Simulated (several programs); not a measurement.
# What each method gives for GeF2 (1T monolayer)

GeF2 (1T monolayer), relaxed with r2SCAN in the unnamed code, was computed with several methods. In-plane lattice: a = 3.570 Å, b = 3.570 Å, γ = 120.0°; thickness between the outer nuclei 1.89 Å. Ge has 6 F at 2.27 Å; F has 3 Ge at 2.27 Å. Computed, not measured; no magnetism was allowed, and whether the structure is a known phase isn't checked.

```
Ge F
1.0
     3.57002    0.00000    0.00000
    -1.78501    3.09173    0.00000
     0.00000    0.00000   27.73327
Ge F
1 2
Cartesian
  0.0000 0.0000 9.0000
  0.0000 2.0612 9.9465
  1.7850 1.0306 8.0535
```
Two periodic directions, a and b.

Gaps and times are for a single point on this cell. Times are rough, from shared hosts (AMD EPYC 7R13 Processor; Arm Neoverse V1; NVIDIA H100 80GB HBM3), and each method has its own mesh and cell size. PM6 (MOPAC), PM7 (MOPAC), GFN1-xTB (tblite), GFN2-xTB (tblite) treat a cluster of cells at its zone centre, which samples few k points: where these miss a band edge, the gap comes out too large for that reason alone. Gaps from k meshes are read at a limited set of points (mesh, symmetry points, PBE's band edges), so each method's own least gap may be somewhat smaller. xTB and the PM methods were fitted mostly to molecules, and can miss a solid's gap by electronvolts. Minimal bases can be far off for gaps. Times of the plane-wave ladder aren't listed, since it ran on unlike processors and cards. GLLB-SC's gap includes the derivative discontinuity. d marks a direct gap, i an indirect one (no mark: not told apart).

```csv
method,kind,gap (eV),atoms computed,processor time
PM6 (MOPAC),semi-empirical,9.83,cluster,–
PM7 (MOPAC),semi-empirical,10.25,cluster,–
GFN1-xTB (tblite),tight binding,1.33,cluster,–
GFN2-xTB (tblite),tight binding,5.71,cluster,–
light PBE (260 eV and a coarse mesh),light plane-wave,2.67 i,3,2.5 s
PBE/single zeta (GPAW),small basis,1.73 i,3,–
LDA,semilocal,2.55 i,3,–
PBE,semilocal,2.60 i,3,–
PBE+SOC,semilocal,2.59 i,3,–
r2SCAN,semilocal,2.86 i,3,–
GLLB-SC (GPAW),model potential,4.80,3,–
HSE06,hybrid,3.79 i,3,–
PBE0,hybrid,4.55 i,3,–
HSE06+SOC,hybrid,3.79 i,3,–
r2SCANh,hybrid,3.61 i,3,–
Hartree-Fock,exact exchange,10.32 i,3,–
```

Against HSE06 (3.79 eV) and with closed or daggered gaps left aside, the nearest gap at the points sampled is that of HSE06+SOC (0.00 eV) and the farthest that of Hartree-Fock (+6.53 eV). HSE06 is only a yardstick of convenience, and nearness to it can be luck.

Only the rows marked +SOC include spin-orbit coupling.
